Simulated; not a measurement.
# ZnCu2GeS4: lattice vibrations and screening

This session takes ZnCu2GeS4 and sets out to relax the cell, relax to small forces and stress and compute the phonons at Γ and, if it has a gap, its response to an electric field.

Method: DFT PBE, scalar-relativistic, plane waves, PAW.

### Step 1. The starting structure

It takes space group I-4 (No. 82, tetragonal). The conventional cell has a = 5.302 Å, b = 5.302 Å, c = 9.623 Å, α = 90.00°, β = 90.00°, γ = 90.00°. Zn (site symmetry -4) has 4 S at 2.16 Å as nearest neighbours. Around Cu (site symmetry -4) lie 4 S at 2.38 Å. Cu (site symmetry -4) is surrounded by 4 S at 2.34 Å. Ge (site symmetry -4) is surrounded by 4 S at 2.06 Å. S (site symmetry 1) is surrounded by 1 Ge at 2.06 Å and 1 Zn at 2.16 Å and 2 Cu at 2.34 to 2.38 Å.

Coordinates:

```cif
data_structure
_symmetry_space_group_name_H-M 'I-4'
_symmetry_Int_Tables_number 82
_cell_length_a 5.3017
_cell_length_b 5.3017
_cell_length_c 9.6229
_cell_angle_alpha 90.000
_cell_angle_beta 90.000
_cell_angle_gamma 90.000
_cell_volume 270.48
loop_
_atom_site_label
_atom_site_type_symbol
_atom_site_symmetry_multiplicity
_atom_site_Wyckoff_symbol
_atom_site_fract_x
_atom_site_fract_y
_atom_site_fract_z
_atom_site_occupancy
Zn1 Zn 2 c 0.00000 0.50000 0.25000 1
Cu1 Cu 2 b 0.50000 0.50000 0.00000 1
Cu2 Cu 2 d 0.50000 0.00000 0.25000 1
Ge1 Ge 2 a 0.00000 0.00000 0.00000 1
S1 S 8 g 0.73893 0.71109 0.37739 1
```

### Step 2. Quick check of gap, pressure and forces

The input, input.yaml:

```yaml
crystal:
  lattice:
    - [-2.65086287, 2.65086287, 4.81145062]
    - [2.65086287, -2.65086287, 4.81145062]
    - [2.65086287, 2.65086287, -4.81145062]
  atoms:
    - { symbol: Zn, position: [0.75, 0.25, 0.5] }
    - { symbol: Cu, position: [0.5, 0.5, 0.0] }
    - { symbol: Cu, position: [0.25, 0.75, 0.5] }
    - { symbol: Ge, position: [0.0, 0.0, 0.0] }
    - { symbol: S, position: [0.088478, 0.116318, 0.450017] }
    - { symbol: S, position: [0.666301, 0.638461, 0.549983] }
    - { symbol: S, position: [0.883682, 0.333699, 0.97216] }
    - { symbol: S, position: [0.361539, 0.911522, 0.02784] }
basis:
  ecutwfc: 420
kpoints:
  mp_grid: { grid: [6, 6, 6] }
hamiltonian:
  xc: pbe
scf:
  occupations: { method: gaussian, width: 0.1 }
output:
  forces: true
  stress: true
  eigenvalues: true
```

Launch:

```console
$ dft run input.yaml --threads 4 --pin off --max-ram 10240MiB --backend cpu --events-out ev --progress --plain --runs-dir out
```

What it wrote:

```text
Warning: RAYON_NUM_THREADS=4 ignored (pool sized by the plan → 4); use --threads N
Engine: dft, x86_64-unknown-linux-gnu
Pseudopotentials: kind: paw
Pseudopotential: Zn, paw, valence charge 12, recommended cutoff 420 eV (normal), Zn.paw
Pseudopotential: Cu, paw, valence charge 19, recommended cutoff 420 eV (normal), Cu.paw
Pseudopotential: Ge, paw, valence charge 14, recommended cutoff 420 eV (normal), Ge.paw
Pseudopotential: S, paw, valence charge 6, recommended cutoff 420 eV (normal), S.paw
Functional definition: PBE
  parameter kappa = 0.804
  parameter beta = 0.06672455060314922
  exchange = pbe_x(kappa = kappa, mu = beta*pi^2/3)
  correlation = pbe_c(beta = beta)
Crystal: 8 atoms, lattice volume = 135.242 Å³
Basis set: ecut = 420 eV, 2625 PW (Γ), exchange–correlation on 90×90×90 points (8 copies of the dense FFT grid, shifted against one another)
Bands: 53, of which v1, the nominal top of the filled ones, is band 44 counted from 1 (43 counted from 0)
Symmetry: 4 space group operations
Space group: I-4 (ITA 82), of the structure as read, at distance tolerance 5.1e-5 Å
k-points: 36 of 216 (time reversal used)
Non-local potential: Zn, projectors of the file, l = 0: 2, l = 1: 2, l = 2: 3, l = 3: 1
Non-local potential: Cu, projectors of the file, l = 0: 3, l = 1: 2, l = 2: 3, l = 3: 1
Non-local potential: Ge, projectors of the file, l = 0: 2, l = 1: 2, l = 2: 3, l = 3: 1
Non-local potential: S, projectors of the file, l = 0: 2, l = 1: 2, l = 2: 2
PAW form: soft (Blöchl's): semilocal exchange-correlation on the pseudo side does not see the compensation charge
PAW one-centre angular grid: Zn, 590 points (default); XC on 64 Gauss nodes
PAW one-centre angular grid: Cu, 590 points (default); XC on 64 Gauss nodes
PAW one-centre angular grid: Ge, 590 points (default); XC on 64 Gauss nodes
PAW one-centre angular grid: S, 110 points (default); XC on 64 Gauss nodes
Initial density: superposition of atomic densities (neutral atoms: chi_scale 0, normalization atom), corrected by the library's trained network
Initial wavefunctions: pseudopotential atomic-orbital guess
Functional: x = pbe(κ = 0.804, μ = 0.2195149727645171), c = pbe(β = 0.06672455060314922)
SCF iter   1: F=—  HF=-24474.105201 eV  |F-HF|=—  |Δ(HF+E_count)|=         —  Δρ=1.73e-3  dr2=3.03e-3  ethr=1.77e-3  ⟨swp⟩=7.6  Hψ=7911  notcnv=0
preconditioner: auto → Resta (q_TF=auto, 2.540 Å⁻¹)  ε∞=5.6  [insulator: Δε(μ)=1.908 eV  Ē_g=12.604 eV  σ=0.100 eV  W_gap=1.00  n_scr=34 (ndim 8)  ℏωp=27.1 eV  f_vac=0.012  D(μ)=0.00/eV (n_scr^D=0)  ε∞_Penn≈5.6]
SCF iter   2: F=—  HF=-24474.102077 eV  |F-HF|=—  |Δ(HF+E_count)|=   3.12e-3  Δρ=1.58e-3  dr2=1.81e-3  ethr=3.45e-6  ⟨swp⟩=2.3  Hψ=3743  notcnv=0
SCF iter   3: F=—  HF=-24474.101742 eV  |F-HF|=—  |Δ(HF+E_count)|=   3.36e-4  Δρ=6.83e-4  dr2=3.74e-4  ethr=2.06e-6  ⟨swp⟩=2.0  Hψ=3338  notcnv=0
automatic band count: iteration 3 solves 52 bands in place of 53: the levels show a gap, and the empty bands left out lie too high to hold charge; the band table lists the bands solved (type scf.n_extra_bands for more)
SCF iter   4: F=—  HF=-24474.102048 eV  |F-HF|=—  |Δ(HF+E_count)|=   3.06e-4  Δρ=2.57e-4  dr2=5.20e-5  ethr=4.25e-7  ⟨swp⟩=2.0  Hψ=2183  notcnv=0
SCF iter   5: F=—  HF=-24474.102235 eV  |F-HF|=—  |Δ(HF+E_count)|=   1.87e-4  Δρ=8.55e-5  dr2=7.84e-6  ethr=5.91e-8  ⟨swp⟩=2.1  Hψ=2865  notcnv=0
SCF iter   6: F=—  HF=-24474.102237 eV  |F-HF|=—  |Δ(HF+E_count)|=   2.50e-6  Δρ=6.31e-5  dr2=3.90e-6  ethr=8.91e-9  ⟨swp⟩=2.0  Hψ=2755  notcnv=0
SCF iter   7: F=—  HF=-24474.102239 eV  |F-HF|=—  |Δ(HF+E_count)|=   2.23e-6  Δρ=4.54e-5  dr2=1.94e-6  ethr=4.43e-9  ⟨swp⟩=2.0  Hψ=3302  notcnv=0
SCF iter   8: F=—  HF=-24474.102240 eV  |F-HF|=—  |Δ(HF+E_count)|=   2.79e-7  Δρ=9.51e-6  dr2=1.42e-7  ethr=2.21e-9  ⟨swp⟩=2.0  Hψ=2733  notcnv=0
SCF iter   9: F=-24474.102240 eV  HF=-24474.102240 eV  |F-HF|=1.42e-8  |Δ(HF+E_count)|=   1.32e-7  Δρ=5.70e-6  dr2=3.91e-8  ethr=1.14e-10  ⟨swp⟩=7.7  Hψ=7065  notcnv=0
SCF 1 converged in 9 iterations: F = -24474.102240 eV  dr2 = 3.91e-8
SCF converged after 9 iterations
Free energy (F): -24474.102240 eV
Harris-Foulkes:  -24474.102240 eV  (|F-HF|=1.42e-8)
Internal energy: -24474.102240 eV  (E = F + TS)
E sigma→0 (E₀):  -24474.102240 eV
Fermi energy:    10.289094 eV
--- Per-component energies (eV) ---
  E_band       = -1031.750401
  E_kinetic    = 1290.761360
  E_local      = -15681.467699  (includes V_loc(G=0)·N_el)
  E_nonlocal   = 1949.760786
  E_hartree    = 6889.852655
  E_xc         = -785.900544
  E_vxc        = -705.052201  (∫ρ·V_xc dr)
  E_paw        = -9592.956942  (= ΣΔE_a)
  E_vpaw       = -1665.445872  (= ΣTr[D̂ρ^β])
  E_aug_tail   = 0.000576  (compensation charges beyond the density's cutoff)
  E_ewald      = -8544.152432
  E_smearing   = -0.000000  (= −TS)
  E_closure    = -0.000000  (closes the sum)
  Σ components = -24474.102240   (vs F -24474.102240, Δ=0.00e0)
--- Forces (eV/Å), atoms counted from 1 ---
  atom   1  Zn     0.00000000     0.00000000    -0.00000000
  atom   2  Cu    -0.00000000     0.00000000     0.00000000
  atom   3  Cu    -0.00000000    -0.00000000     0.00000000
  atom   4  Ge    -0.00000000    -0.00000000     0.00000000
  atom   5  S      0.99242070     3.30842829    -0.97884546
  atom   6  S     -0.99242070    -3.30842829    -0.97884546
  atom   7  S      3.30842829    -0.99242070     0.97884546
  atom   8  S     -3.30842829     0.99242070     0.97884546
  max |Σ_I F_I| component: 4.44e-16 eV/Å
--- Stress (GPa, compression-positive) ---
       17.459312      -0.000000      -0.000000
        0.000000      17.459312       0.000000
       -0.000000       0.000000      19.602146
  P = ⅓ Tr σ = 18.1736 GPa (181.736 kbar)
--- Band table (eV; the first three rows and the last of 36) ---
  k-point 0: bands = ["-102.0750", "-102.0055", "-59.4836", "-59.4836", "-59.4748", "-59.4658", "-59.3801", "-59.3801", "-16.2641", "-16.2641", "-16.2631", "-16.1582", "-16.1575", "-6.7863", "-4.1779", "-4.1779", "-4.0766", "-0.2760", "1.5995", "1.7672", "1.7672", "1.8377", "1.9003", "3.5387", "3.5718", "3.5718", "3.8398", "4.3791", "4.5914", "5.8228", "5.8228", "6.3665", "6.3665", "6.4716", "7.5029", "7.7266", "7.7448", "7.9594", "7.9594", "7.9778", "8.1945", "9.1994", "9.1994", "9.3407", "11.2375", "11.3792", "12.3958", "14.0072", "14.0072", "14.3268", "14.5674", "14.8184"]
  k-point 1: bands = ["-102.0750", "-102.0056", "-59.4836", "-59.4836", "-59.4748", "-59.4658", "-59.3801", "-59.3801", "-16.2642", "-16.2641", "-16.2631", "-16.1581", "-16.1574", "-6.6614", "-4.3485", "-4.2563", "-4.1034", "-0.1038", "1.6065", "1.7323", "1.7642", "1.8586", "1.9236", "2.7462", "3.5443", "3.8002", "4.2445", "4.6602", "4.9208", "5.6988", "5.8645", "6.0910", "6.3545", "6.6098", "7.5525", "7.6509", "7.7519", "7.8029", "7.9138", "8.1486", "8.3296", "8.6023", "9.0625", "9.1013", "11.6636", "12.3084", "13.2565", "13.5386", "13.8703", "14.2714", "14.8459", "15.0032"]
  k-point 2: bands = ["-102.0750", "-102.0056", "-59.4836", "-59.4836", "-59.4748", "-59.4659", "-59.3801", "-59.3801", "-16.2643", "-16.2641", "-16.2633", "-16.1581", "-16.1572", "-6.3748", "-4.6161", "-4.3950", "-4.2380", "0.1559", "1.5748", "1.7096", "1.8127", "1.8938", "1.9641", "2.1971", "3.3036", "3.8392", "4.3280", "5.1839", "5.3781", "5.7259", "5.9023", "6.0743", "6.3096", "6.6169", "7.6425", "7.7058", "7.7682", "7.8171", "8.0034", "8.0966", "8.3952", "8.6587", "8.8547", "8.8977", "12.0097", "12.7589", "13.2177", "13.5455", "13.9389", "14.4572", "14.9140", "15.1547"]
  k-point 35: bands = ["-102.0750", "-102.0056", "-59.4836", "-59.4836", "-59.4748", "-59.4659", "-59.3801", "-59.3801", "-16.2639", "-16.2639", "-16.2632", "-16.1581", "-16.1575", "-6.3563", "-4.9576", "-4.2149", "-4.2149", "0.1417", "1.6380", "1.6380", "1.6864", "1.8448", "2.3548", "2.6789", "4.1979", "4.3525", "4.3525", "4.8610", "4.8782", "5.7357", "5.7357", "5.9860", "6.2670", "6.2670", "7.3628", "7.5692", "7.7943", "7.8832", "8.0882", "8.0882", "8.5758", "8.5758", "8.5872", "8.6796", "12.0148", "12.1426", "12.1426", "12.5436", "12.9720", "13.3392", "14.0918", "14.1899"]
```

Wall time 14 s (4 threads of AMD EPYC (Zen 3), shared host); peak memory 0.62 GiB.

Read-out: pressure 18.2 GPa, largest force 3.59 eV/Å, gap on this mesh 1.90 eV. Stress or forces are large, so a loose relaxation on a coarse mesh comes first.

(Continued in part 2 of 4.)
